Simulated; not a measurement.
NbAl₂N₃: start and end of a relaxation

This trial cell of NbAl₂N₃ was written down by chemical analogy (Cmc2_1, No. 36). Its size is a guess.

start.cif

```cif
data_structure
_symmetry_space_group_name_H-M 'Cmc2_1'
_symmetry_Int_Tables_number 36
_cell_length_a 9.8000
_cell_length_b 5.6500
_cell_length_c 5.1000
_cell_angle_alpha 90.000
_cell_angle_beta 90.000
_cell_angle_gamma 90.000
_cell_volume 282.39
loop_
_atom_site_label
_atom_site_type_symbol
_atom_site_symmetry_multiplicity
_atom_site_Wyckoff_symbol
_atom_site_fract_x
_atom_site_fract_y
_atom_site_fract_z
_atom_site_occupancy
Al1 Al 8 b 0.67400 0.84500 0.99500 1
Nb1 Nb 4 a 0.00000 0.17000 0.49250 1
N1 N 8 b 0.64460 0.80770 0.41130 1
N2 N 4 a 0.00000 0.88650 0.35320 1
```

All numbers below come from an electronic-structure code, DFT PBE, scalar-relativistic, plane waves, PAW. Cutoff 420 eV, Gaussian smearing, Γ-centred meshes. Cell and atoms relax first on a coarse mesh, the cell is then made exact in the group found at 0.06 to 0.08 Å, and last on a converged mesh; the steps can't lower the symmetry of their start. No spin polarisation.

end.cif

```cif
data_structure
_symmetry_space_group_name_H-M 'Cmc2_1'
_symmetry_Int_Tables_number 36
_cell_length_a 10.0681
_cell_length_b 5.7849
_cell_length_c 4.6494
_cell_angle_alpha 90.000
_cell_angle_beta 90.000
_cell_angle_gamma 90.000
_cell_volume 270.79
loop_
_atom_site_label
_atom_site_type_symbol
_atom_site_symmetry_multiplicity
_atom_site_Wyckoff_symbol
_atom_site_fract_x
_atom_site_fract_y
_atom_site_fract_z
_atom_site_occupancy
Al1 Al 8 b 0.67141 0.84433 0.99381 1
Nb1 Nb 4 a 0.00000 0.14732 0.43620 1
N1 N 8 b 0.67840 0.83717 0.40351 1
N2 N 4 a 0.00000 0.78281 0.42746 1
```

The symmetry stays Cmc2_1 (No. 36). The volume per atom shrinks by 4.1 %, from 11.8 to 11.3 Å³. The shortest distance goes from 1.67 Å (Nb–N) to 1.89 Å (Al–N).

```json
{"Volume per atom": "11.28 Å³", "Density": "4.63 g/cm³", "Energy over the elements": "−0.95 eV/atom", "Gap on the 6×6×8 mesh of the 12-atom cell": "0 eV (a metal)"}
```

Energies over the elements count from the elements' standard structures at the same level (N₂ as a molecule), with no fitted energy shifts.

The last run used Gaussian smearing of 0.10 eV. Symmetry constrained the relaxation, so the result can be a saddle point. Another cell of the same search, in P-3m1, lies 129 meV/atom lower, so this cell isn't the stable form at this level.

Wall time of the runs, where recorded: PBE single point (12 atoms), 61 s; PBE cell relaxation (3 runs, 6 to 12 atoms), 26 s to 8.4 min each. They ran on one thread of AMD EPYC (Zen 3). Launch command: `dft run input.yaml --threads 1 --pin off --max-ram 2560MiB --backend cpu --events-out ev --progress --plain --runs-dir out`. The times give a sense of scale, and aren't a controlled comparison. The hosts were shared with other jobs. The program was a development build.
